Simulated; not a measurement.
These are results of an electronic-structure code, DFT PBE, scalar-relativistic, plane waves, PAW, and for the lanthanide a 4f-in-core norm-conserving potential, not measurements. All cells share a 690 eV cutoff and Γ-centred k meshes spaced at most about 0.3 Å⁻¹ (about 0.25 or finer for metals, 2π included). No spin polarisation.

These are static total energies at zero pressure.

Question: Order these relaxed structures of SmBiH3 by energy, lowest first, with the energy over the lowest of them.
1. Space group Pm-3m (No. 221), cubic, a = 4.292 Å. Sm has 12 H at 3.04 Å and 8 Bi at 3.72 Å; Bi is surrounded by 6 H at 2.15 Å and 8 Sm at 3.72 Å; H is surrounded by 2 Bi at 2.15 Å, 4 Sm at 3.04 Å and 8 H at 3.04 Å.
2. Space group P4/mmm (No. 123), tetragonal, a = 4.525 Å, c = 3.957 Å. Around Sm lie 2 H at 1.98 Å, 8 H at 3.01 Å and 4 Bi at 3.20 Å; around Bi lie 8 H at 3.01 Å and 4 Sm at 3.20 Å; H on a site of symmetry mmm is surrounded by 2 H at 2.26 Å, 4 Bi at 3.01 Å and 4 Sm at 3.01 Å; H on a site of symmetry 4/mmm has 2 Sm at 1.98 Å and 4 H at 2.26 Å.
3. Space group Pm-3m (No. 221), cubic, a = 4.264 Å. Around Sm lie 6 H at 2.13 Å and 8 Bi at 3.69 Å; Bi has 12 H at 3.02 Å and 8 Sm at 3.69 Å; around H lie 2 Sm at 2.13 Å, 4 Bi at 3.02 Å and 8 H at 3.02 Å.

Answer: 3 (0 meV/atom), 2 (287 meV/atom), 1 (438 meV/atom). Forms: cell 3 cubic perovskite type, Pm-3m; cell 2 P4/mmm; cell 1 cubic perovskite type, Pm-3m. Counting H atoms around Bi and Sm (those within 1.25 times the shortest such distance or 1.15 times the sum of covalent radii, 1.27 where that leaves under three; the shortest distance is added where it exceeds 1.18 times the sum of covalent radii): cell 3 has Sm 6, Bi 12 from 3.0 Å; cell 2 has Sm 2, Bi 8 from 3.0 Å; cell 1 has Sm 12, Bi 6. All come from invented guesses. The lowest form computed isn't among them: it has space group P-6m2 (No. 187), 17.2 Å³/atom and lies 60 meV/atom below the best shown.

These runs have no spin–orbit coupling, which can matter for Bi. With hydrogen, zero-point motion can shift such differences by 10 meV/atom or more. Cells relaxed within their symmetry can be saddle points. Some candidate types were left out of the draw beforehand, so a known form may be missing.

The lanthanide is trivalent by construction, without f bands, f moments or other valences.
